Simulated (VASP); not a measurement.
# TiO (C2/m) in VASP: relaxation of cell and atoms with PBE

Aim: the relaxation of cell and atoms of TiO with PBE.

Everything below comes from runs of VASP 6.6.1. Logs are shortened: lines on timing, memory, paths and dates and some standing lists are left out, and cuts for length are marked.

### 1 The crystal as given

It takes space group C2/m (No. 12, monoclinic). Conventional cell: a = 9.340 Å, b = 4.142 Å, c = 5.855 Å, α = 90.00°, β = 107.53°, γ = 90.00°. Around Ti (site symmetry 2/m) lie 4 O at 2.03 to 2.23 Å. Ti (site symmetry m) is surrounded by 5 O at 1.95 to 2.17 Å. Ti (site symmetry m) is surrounded by 5 O at 2.07 to 2.11 Å. Around O (site symmetry m) lie 5 Ti at 1.95 to 2.23 Å. O (site symmetry m) is surrounded by 5 Ti at 2.03 to 2.17 Å. Around O (site symmetry 2/m) lie 4 Ti at 2.04 to 2.07 Å.

The cell was built by a generator and needn't be a form met in nature.

### 2 Relaxation of cell and atoms, PBE

Input file INCAR:

```
ALGO = Normal
EDIFF = 1E-7
EDIFFG = -0.02
ENCUT = 600
GGA = PE
IBRION = 2
ISIF = 3
ISMEAR = 1
KPAR = 8
LASPH = T
LCHARG = F
LREAL = F
LWAVE = F
NELM = 100
NSW = 60
PREC = Accurate
SIGMA = 0.2
```

Input file KPOINTS:

```
k-points
0
Gamma
  8 8 8
```

Input file POSCAR:

```
TiO
1.0
    4.6700000000     -2.0710000000      0.0000000000
    4.6700000000      2.0710000000      0.0000000000
   -1.7635559969      0.0000000000      5.5830901162
Ti O
5 5
Direct
    0.0000000000      0.0000000000      0.5000000000
    0.3360000000      0.3360000000      0.1640000000
    0.6640000000      0.6640000000      0.8360000000
    0.3400000000      0.3400000000      0.6666000000
    0.6600000000      0.6600000000      0.3334000000
    0.1810000000      0.1810000000      0.3240000000
    0.8190000000      0.8190000000      0.6760000000
    0.1650000000      0.1650000000      0.8190000000
    0.8350000000      0.8350000000      0.1810000000
    0.5000000000      0.5000000000      0.0000000000
```

Potentials or basis: VASP PAW PBE potentials, release 64 (Ti_sv, O).

Run with:

```sh
$ cat potpaw_PBE.64/Ti_sv/POTCAR potpaw_PBE.64/O/POTCAR > POTCAR
$ mpirun -np 8 vasp_std > vasp.out
```

OUTCAR:

```text
EDIFF = 1E-7
   EDIFFG = -0.02
   ENCUT = 600
   GGA = PE
   IBRION = 2
   ISIF = 3
   ISMEAR = 1
   LASPH = T
   LREAL = F
   NELM = 100
   NSW = 60
   PREC = Accurate

 ion  position               nearest neighbor table
   1  0.000  0.000  0.500-   8 2.03   9 2.03   6 2.23   7 2.23   5 2.89   5 2.89   4 2.89   4 2.89

   2  0.336  0.336  0.164-   6 1.95  10 2.04   9 2.07   9 2.07   8 2.17   5 2.89
   3  0.664  0.664  0.836-   7 1.95  10 2.04   8 2.07   8 2.07   9 2.17   4 2.89
   4  0.340  0.340  0.667-  10 2.07   7 2.08   7 2.08   8 2.08   6 2.11   3 2.89   1 2.89   1 2.89

   5  0.660  0.660  0.333-  10 2.07   6 2.08   6 2.08   9 2.08   7 2.11   2 2.89   1 2.89   1 2.89

   6  0.181  0.181  0.324-   2 1.95   5 2.08   5 2.08   4 2.11   1 2.23
   7  0.819  0.819  0.676-   3 1.95   4 2.08   4 2.08   5 2.11   1 2.23
   8  0.165  0.165  0.819-   1 2.03   3 2.07   3 2.07   4 2.08   2 2.17
   9  0.835  0.835  0.181-   1 2.03   2 2.07   2 2.07   5 2.08   3 2.17
  10  0.500  0.500  0.000-   2 2.04   3 2.04   4 2.07   5 2.07

  LATTYP: Found a base centered monoclinic cell.
 ALAT       =     9.3400000000
 B/A-ratio  =     0.4434689507
 C/A-ratio  =     0.6268736617
 COS(beta)  =    -0.3012051233

  Lattice vectors:

 A1 = (   4.6700000000,  -2.0710000000,   0.0000000000)
 A2 = (   4.6700000000,   2.0710000000,   0.0000000000)
 A3 = (  -1.7635559969,   0.0000000000,   5.5830901162)

Analysis of symmetry for initial positions (statically):
=====================================================================
 Subroutine PRICEL returns:
 Original cell was already a primitive cell.

 Routine SETGRP: Setting up the symmetry group for a
 base centered monoclinic supercell.

 Subroutine GETGRP returns: Found  4 space group operations
 (whereof  4 operations were pure point group operations)
 out of a pool of  4 trial point group operations.

The static configuration has the point symmetry C_2h.

Analysis of symmetry for dynamics (positions and initial velocities):
=====================================================================
 Subroutine PRICEL returns:
 Original cell was already a primitive cell.

 Routine SETGRP: Setting up the symmetry group for a
 base centered monoclinic supercell.

 Subroutine GETGRP returns: Found  4 space group operations
 (whereof  4 operations were pure point group operations)
 out of a pool of  4 trial point group operations.

The dynamic configuration has the point symmetry C_2h.

 Subroutine INISYM returns: Found  4 space group operations
 (whereof  4 operations are pure point group operations),
 and found     1 'primitive' translations

----------------------------------------------------------------------------------------

                                     Primitive cell

  volume of cell :     107.9945

  direct lattice vectors                    reciprocal lattice vectors
     4.670000000 -2.071000000  0.000000000     0.107066381 -0.241429261  0.033819543
     4.670000000  2.071000000  0.000000000     0.107066381  0.241429261  0.033819543
    -1.763555997  0.000000000  5.583090116     0.000000000  0.000000000  0.179112280

  length of vectors
     5.108614391  5.108614391  5.855000000     0.266261262  0.266261262  0.179112280

  position of ions in fractional coordinates (direct lattice)
     0.000000000  0.000000000  0.500000000
     0.336000000  0.336000000  0.164000000
     0.664000000  0.664000000  0.836000000
     0.340000000  0.340000000  0.666600000
     0.660000000  0.660000000  0.333400000
     0.181000000  0.181000000  0.324000000
     0.819000000  0.819000000  0.676000000
     0.165000000  0.165000000  0.819000000
     0.835000000  0.835000000  0.181000000
     0.500000000  0.500000000  0.000000000

  ion indices of the primitive-cell ions
   primitive index   ion index
                 1           1
                 2           2
                 3           3
                 4           4
                 5           5
                 6           6
                 7           7
                 8           8
                 9           9
                10          10

----------------------------------------------------------------------------------------

 KPOINTS: k-points

Automatic generation of k-mesh.
 Grid dimensions read from file:
 generate k-points for:    8    8    8

 Generating k-lattice:

  Cartesian coordinates                     Fractional coordinates (reciprocal lattice)
     0.013383298 -0.030178658  0.004227443     0.125000000  0.000000000  0.000000000
     0.013383298  0.030178658  0.004227443     0.000000000  0.125000000  0.000000000
     0.000000000  0.000000000  0.022389035     0.000000000  0.000000000  0.125000000

  Length of vectors
     0.033282658  0.033282658  0.022389035

  Shift w.r.t. Gamma in fractional coordinates (k-lattice)
     0.000000000  0.000000000  0.000000000

 Subroutine IBZKPT returns following result:
 ===========================================

 Found    150 irreducible k-points:

 Following reciprocal coordinates:
            Coordinates               Weight
  0.000000  0.000000  0.000000      1.000000
  0.125000  0.000000  0.000000      4.000000
  0.250000  0.000000  0.000000      4.000000
  0.375000  0.000000  0.000000      4.000000
  0.500000  0.000000  0.000000      2.000000
  0.125000  0.125000  0.000000      2.000000
[... 16 lines left out ...]
  0.125000  0.000000  0.125000      4.000000
  0.250000  0.000000  0.125000      4.000000
 [... further k-points ...]
   k-points           NKPTS =    150   k-points in BZ     NKDIM =    150   number of bands    NBANDS=     54
   number of dos      NEDOS =    301   number of ions     NIONS =     10
   total plane-waves  NPLWV =  84672
   dimension x,y,z NGX =    42 NGY =   42 NGZ =   48
   dimension x,y,z NGXF=    84 NGYF=   84 NGZF=   96
   ions per type =               5   5
   NGX,Y,Z   is equivalent  to a cutoff of  13.67, 13.67, 13.63 a.u.
   NGXF,Y,Z  is equivalent  to a cutoff of  27.34, 27.34, 27.26 a.u.
 SYSTEM =  unknown system
   PREC   = accura    normal or accurate (medium, high low for compatibility)
   ISTART =      0    job   : 0-new  1-cont  2-samecut
   ICHARG =      2    charge: 1-file 2-atom 10-const
   ISPIN  =      1    spin polarized calculation?
   LNONCOLLINEAR =      F non collinear calculations
   LSORBIT =      F    spin-orbit coupling
   LASPH  =      T    aspherical Exc in radial PAW
   ENCUT  =  600.0 eV  44.10 Ry    6.64 a.u.  10.20 10.20 11.69*2*pi/ulx,y,z
   NELM   =    100;   NELMIN=  2; NELMDL= -5     # of ELM steps
   EDIFF  = 0.1E-06   stopping-criterion for ELM
   LREAL  =      F    real-space projection
   EDIFFG = -.2E-01   stopping-criterion for IOM
   NSW    =     60    number of steps for IOM
   IBRION =      2    ionic relax: 0-MD 1-quasi-New 2-CG
   NFREE  =      1    steps in history (QN), initial steepest desc. (CG)
   ISIF   =      3    stress and relaxation
   ISYM   =      2    0-nonsym 1-usesym 2-fastsym
   POTIM  = 0.5000    time-step for ionic-motion
   TEBEG  =    0.0;   TEEND  =   0.0 temperature during run
   PSTRESS=    0.0 pullay stress
   NELECT =      90.0000    total number of electrons
   NUPDOWN=      -1.0000    fix difference up-down
   EMIN   =  10.00;   EMAX   =-10.00  energy-range for DOS
   EFERMI =   0.00;   METHOD = LEGACY
   ISMEAR =     1;   SIGMA  =   0.20  broadening in eV -4-tet -1-fermi 0-gaus
   EFERMI_NEDOS =   21; number of points for ismear=-14 and -15
   IALGO  =     38    algorithm
   IMIX   =      4    mixing-type and parameters
     AMIX     =   0.40;   BMIX     =  1.00
     AMIX_MAG =   1.60;   BMIX_MAG =  1.00
  volume/ion in A,a.u.               =      10.80        72.88
  Fermi-wavevector in a.u.,A,eV,Ry     =   1.540595  2.911302 32.292513  2.373433
  Thomas-Fermi vector in A             =   2.646660
   LORBIT       =      0    0 simple, 1 ext, 2 COOP (PROOUT), +10 PAW based schemes
   GGA     = PE    functional components
   LHFCALC =     F    Hartree Fock is set to
   AEXX    =    0.0000 exact exchange contribution
   IVDW    =     0    specifies the selected vdW correction
   LEPSILON=     F    determine dielectric tensor
   LRPA    =     F    only Hartree local field effects (RPA)
 conjugate gradient relaxation of ions
 non-spin polarized calculation
 Methfessel and Paxton  Order N= 1 SIGMA  =   0.20
  energy-cutoff  :      600.00
  volume of cell :      107.99
 maximum number of plane-waves:      3633
 NGX is ok and might be reduce to    42
   NGX = 21   NGY = 21   NGZ = 23

--------------------------------------- Ionic step        1  -------------------------------------------

 number of electron      90.0000004 magnetization

 Free energy of the ion-electron system (eV)
  ---------------------------------------------------
  ext. energy  EPLUGINS =         0.00000000
  ---------------------------------------------------
  free energy    TOTEN  =       -88.74164112 eV

  energy without entropy =      -88.74152922  energy(sigma->0) =      -88.74160382

------------------------ aborting loop because EDIFF is reached ----------------------------------------

  FORCE on cell =-STRESS in cart. coord.  units (eV):
  Direction    XX          YY          ZZ          XY          YZ          ZX
  --------------------------------------------------------------------------------------
  -------------------------------------------------------------------------------------
  Total        1.6622955      3.3065858      0.4225936      0.0000000      0.0000000     -1.0479483
  in kB       24.6613702     49.0556191      6.2694856      0.0000000      0.0000000    -15.5470801
  external PRESSURE =      26.6621583 kB  Pullay stress =       0.0000000 kB
[... 113 lines left out ...]
  FREE ENERGIE OF THE ION-ELECTRON SYSTEM (eV)
  ---------------------------------------------------
  free  energy   TOTEN  =       -89.0766172802 eV

  energy  without entropy=      -89.0783647021  energy(sigma->0) =      -89.07719975

[... ionic steps 4 to 11 ...]

--------------------------------------- Ionic step       12  -------------------------------------------

 number of electron      90.0000001 magnetization

------------------------ aborting loop because EDIFF is reached ----------------------------------------

  FORCE on cell =-STRESS in cart. coord.  units (eV):
  Direction    XX          YY          ZZ          XY          YZ          ZX
  --------------------------------------------------------------------------------------
  -------------------------------------------------------------------------------------
  Total       -0.0484835      0.1146096     -0.0163256      0.0000000      0.0000000      0.0212046
  in kB       -0.7159503      1.6924277     -0.2410779      0.0000000      0.0000000      0.3131266
  external PRESSURE =       0.2451332 kB  Pullay stress =       0.0000000 kB
[... 73 lines left out ...]
  energy  without entropy=      -89.2612291219  energy(sigma->0) =      -89.25509405

--------------------------------------- Ionic step       14  -------------------------------------------

 number of electron      90.0000000 magnetization

 Free energy of the ion-electron system (eV)
  ---------------------------------------------------
  ext. energy  EPLUGINS =         0.00000000
  ---------------------------------------------------
  free energy    TOTEN  =       -89.25227366 eV

  energy without entropy =      -89.26156118  energy(sigma->0) =      -89.25536950

 E-fermi :   9.4930     XC(G=0): -12.0622

 val. band max:        9.4897430790   @ k =   0.1250   0.1250   0.0000
 cond. band min:       9.4945659852   @ k =   0.5000   0.3750   0.3750
 fundamental gap:      0.0048229062
 Fermi energy:         9.4929765593

 k-point     1 :       0.0000    0.0000    0.0000
  band No.  band energies     occupation
      1     -48.3077      2.00000
      2     -48.2519      2.00000
      3     -48.1634      2.00000
      4     -48.1629      2.00000
      5     -47.6364      2.00000
      6     -24.9988      2.00000
[... 1357 lines left out ...]
     53      11.2436     -0.00000
     54      11.4480     -0.00000

 [... further k-points ...]

------------------------ aborting loop because EDIFF is reached ----------------------------------------

  FORCE on cell =-STRESS in cart. coord.  units (eV):
  Direction    XX          YY          ZZ          XY          YZ          ZX
  --------------------------------------------------------------------------------------
  -------------------------------------------------------------------------------------
  Total       -0.0241405     -0.0060581     -0.0462290      0.0000000      0.0000000      0.0221628
  in kB       -0.3562866     -0.0894102     -0.6822890      0.0000000      0.0000000      0.3270986
  external PRESSURE =      -0.3759953 kB  Pullay stress =       0.0000000 kB
[... 25 lines left out ...]
  FREE ENERGIE OF THE ION-ELECTRON SYSTEM (eV)
  ---------------------------------------------------
  free  energy   TOTEN  =       -89.2522736568 eV

  energy  without entropy=      -89.2615611753  energy(sigma->0) =      -89.25536950

 reached required accuracy - stopping structural energy minimisation
```

Run time: 25 min. Hardware: 8 MPI ranks of AMD EPYC 9R45 (Zen 5), shared host; peak memory 0.88 GiB.

What came out:

```yaml
Free_energy: -89.2523 eV
Relaxed_volume: 10.86 Å³/atom
Relaxed_cell: a = 5.110 Å, b = 5.110 Å, c = 5.848 Å, α = 105.80°, β = 105.80°, γ = 48.13°
Space_group_after_relaxing_to_0.05_Å: C2/m (No. 12)
Energy_gained_by_relaxing: 51.1 meV/atom
Ionic_steps: 14
Pressure_after_relaxing: 0.0 GPa
Largest_force_after_relaxing: 0.016 eV/Å
Band_gap_on_the_k_mesh: none (metal or under the smearing width)
```

Forces on the atoms (eV/Å):
```
Ti   0.000  0.000  0.000
Ti   0.001  0.000  0.008
Ti  -0.001  0.000 -0.008
Ti   0.012  0.000 -0.011
Ti  -0.012  0.000  0.011
O    0.011  0.000  0.010
O   -0.011  0.000 -0.010
O    0.009  0.000  0.004
O   -0.009  0.000 -0.004
O    0.000  0.000  0.000
```

The path:
```
step  energy change (eV)  largest force (eV/Å)  pressure (GPa)  volume (Å³)
   1              0.0000                2.0711            2.67       107.99
   2             -0.3334                0.6612           -4.36       110.82
   3             -0.3350                0.6146           -3.99       110.62
   4             -0.4376                0.7729            2.64       107.08
   5             -0.4381                0.7592            2.16       107.31
   6             -0.4920                0.2497            0.48       108.05
   7             -0.4929                0.2876            0.27       108.16
   8             -0.5052                0.1251           -0.34       108.53
   9             -0.5070                0.0779           -0.64       108.73
  10             -0.5090                0.0595            0.75       108.11
  11             -0.5094                0.0536            0.33       108.29
  12             -0.5104                0.0374            0.02       108.50
  13             -0.5104                0.0365            0.00       108.51
  14             -0.5106                0.0160           -0.04       108.56
```

Final structure:
```
CELL_PARAMETERS angstrom
4.66607 -2.08384 0.00794
4.66607 2.08384 0.00794
-1.75294 0.00000 5.57929
ATOMIC_POSITIONS crystal
Ti 0.00000 0.00000 0.50000
Ti 0.33779 0.33779 0.17334
Ti 0.66221 0.66221 0.82666
Ti 0.35113 0.35113 0.67495
Ti 0.64887 0.64887 0.32505
O 0.17133 0.17133 0.34409
O 0.82867 0.82867 0.65591
O 0.17242 0.17242 0.83147
O 0.82758 0.82758 0.16853
O 0.50000 0.50000 0.00000
```

Levels at points of the mesh, in eV from the Fermi level:
| k point | band 42 | band 43 | band 44 | band 45 | band 46 | band 47 | band 48 | band 49 |
| --- | --- | --- | --- | --- | --- | --- | --- | --- |
| (0.00, 0.00, 0.00) | -2.05 | -0.74 | -0.46 | -0.46 | -0.13 | 0.39 | 0.70 | 0.79 |
| (0.50, 0.00, 0.00) | -0.98 | -0.96 | -0.55 | -0.27 | 0.63 | 0.78 | 0.88 | 1.55 |
| (0.50, 0.50, 0.00) | -2.06 | -2.03 | -1.16 | -0.24 | 0.37 | 0.40 | 0.69 | 0.81 |
| (0.00, 0.00, 0.50) | -1.36 | -0.60 | -0.49 | -0.41 | -0.01 | 0.34 | 0.45 | 0.75 |
| (0.50, 0.00, 0.50) | -1.10 | -0.65 | -0.58 | 0.34 | 0.76 | 1.03 | 1.11 | 1.16 |
| (0.50, 0.50, 0.50) | -1.55 | -1.50 | -1.05 | -0.80 | -0.24 | -0.24 | 0.74 | 0.75 |

Caveat: semilocal functionals often make such compounds metallic where correlation or magnetic order opens a gap, which also shifts bond lengths.
